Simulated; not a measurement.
LiF, h-MgO type at its r2SCAN geometry, run in a PAW code at 2 levels of theory. Values at 0 K without nuclear motion; spin polarisation is off, and the phase may be a hypothetical one.

The r2SCAN input:
```yaml
crystal:
  lattice:
    - [3.2800799273, 0.0, 0.0]
    - [-1.6400399637, 2.8406325435, 0.0]
    - [0.0, 0.0, 3.9995957589]
  atoms:
    - { symbol: Li, position: [0.3333333333, 0.6666666667, 0.25] }
    - { symbol: Li, position: [0.6666666667, 0.3333333333, 0.75] }
    - { symbol: F, position: [0.6666666667, 0.3333333333, 0.25] }
    - { symbol: F, position: [0.3333333333, 0.6666666667, 0.75] }
kpoints:
  mp_grid: { grid: [12, 12, 6] }
  band_path:
    path:
      - [0.0, 0.0, 0.0]
      - [0.5, 0.0, 0.0]
      - [0.3333333333, 0.3333333333, 0.0]
      - [0.0, 0.0, 0.5]
      - [0.5, 0.0, 0.5]
      - [0.3333333333, 0.3333333333, 0.5]
    npoints: 1
hamiltonian:
  xc: r2scan
scf:
  occupations: { method: fixed }
  n_extra_bands: 5
output:
  forces: true
  stress: true
  eigenvalues: true
```

Main results, then, where recorded, the levels near the gap in eV from the Fermi energy (columns number the bands from 0), one row a point of the path (Γ, M, K, A, L, H):
```
Crystal: 4 atoms, lattice volume = 37.266 Å³
Symmetry: 24 space group operations
Space group: P63/mmc (ITA 194)
```
```
Basis set: ecut = 500 eV, 921 PW (Γ)
k-points: 76 of 864
SCF 1 converged in 6 iterations: F = -2036.564387 eV  dr2 = 1.84e-9
Free energy (F): -2036.564387 eV
Fermi energy:    -0.637551 eV
--- Stress (GPa, compression-positive) ---
        0.000750       0.000000       0.000000
        0.000000       0.000750       0.000000
        0.000000       0.000000      -0.000086
  P = ⅓ Tr σ = 0.0005 GPa (0.005 kbar)
```
```tsv
band_6	band_7	band_8	band_9	band_10	band_11	band_12
-1.278	-0.492	-0.492	0.000	8.530	15.840	17.425
-1.797	-1.044	-0.896	-0.481	11.203	14.722	16.081
-1.330	-1.145	-1.145	-0.785	11.820	16.197	16.197
-0.878	-0.878	-0.878	-0.878	11.112	11.112	18.124
-1.187	-1.187	-0.404	-0.404	11.839	11.839	16.901
-1.819	-1.819	-0.131	-0.131	13.027	13.027	14.733
```

The r2SCAN gap is direct at Γ: 8.53 eV.

DDH-PBE0. Against the first input these blocks differ (the band path and keys that only write files left aside):
```yaml
crystal:
  host: atoms
kpoints:
  mp_grid: { grid: [6, 6, 4] }
hamiltonian:
  xc:
    exchange: pbe
    correlation: pbe
    exx: { coeff: inverse_dielectric }
```

```
ε∞ on k-mesh 6×6×6 of a primitive cell: xx 1.9144, yy 1.9144, zz 1.9308; 3/Tr ε∞, of that cell with its empty space = 0.5208667428969421; k-mesh period / interband length 26.76, judged at a direct gap of 7.824 eV
Basis set: ecut = 420 eV, 745 PW (Γ)
k-points: 21 of 144
SCF 1 stopped early in 2 iterations: F = -2032.326562 eV  dr2 = 9.44e-6
SCF 2 stopped early in 6 iterations: F = -2032.822761 eV  dr2 = 3.20e-5
hybrid outer 1: dexx = +5.226e-2 eV, tail = 2.51e-4 eV
SCF 3 converged in 5 iterations: F = -2032.824970 eV  dr2 = 1.77e-9
hybrid outer 2: dexx = +7.499e-6 eV, tail = 2.68e-7 eV, Δε = 1.15e-2 eV
SCF 4 converged in 2 iterations: F = -2032.824961 eV  dr2 = 2.77e-9
hybrid outer 3: dexx = +1.396e-8 eV, tail = 6.83e-9 eV, Δε = 2.85e-4 eV, ΔF = 1.85e-17 eV/Å
Free energy (F): -2032.824961 eV
Fermi energy:    -4.489396 eV
--- Stress (GPa, compression-positive) ---
       -1.641337       0.000000       0.000000
        0.000000      -1.641337       0.000000
        0.000000       0.000000      -1.724924
  P = ⅓ Tr σ = -1.6692 GPa (-16.692 kbar)
```
```tsv
band_6	band_7	band_8	band_9	band_10	band_11	band_12
-1.417	-0.533	-0.533	0.000	13.991	21.654	22.964
-1.980	-1.152	-0.987	-0.529	16.733	20.411	21.569
-1.468	-1.262	-1.262	-0.855	17.375	21.789	22.000
-0.970	-0.970	-0.970	-0.970	16.673	16.673	23.649
-1.300	-1.300	-0.427	-0.427	17.344	17.344	22.666
-1.947	-1.947	-0.141	-0.141	18.579	18.579	20.367
```

The DDH-PBE0 gap is direct at Γ: 13.99 eV. The mean pressure is -1.7 GPa (compression positive), so DDH-PBE0 would shrink the cell's volume. The stress of a hybrid is loosely converged here.

Small level splittings and stresses of the hybrids carry the error of their coarser meshes.

Totals of different functionals can't be compared.

The meshes of the hybrids are coarse, so their gaps aren't converged to the digits shown.

Cost: 6 timed runs behind this (inputs of 4 atoms) took 7.7 s to 1.7 min of wall time each (median 41 s), on 2 threads (processor not recorded). Among them: PBE band structure, 7.7 s; r2SCAN single point, 10 s; r2SCAN relaxation, 48 s; PBE relaxation, 82 s. Launch command: `dft run input.yaml --threads 2 --pin off --max-ram 2211MiB --backend cpu --events-out ev --progress --plain --runs-dir out`. The times give a sense of scale, and aren't a controlled comparison. The program was a development build.
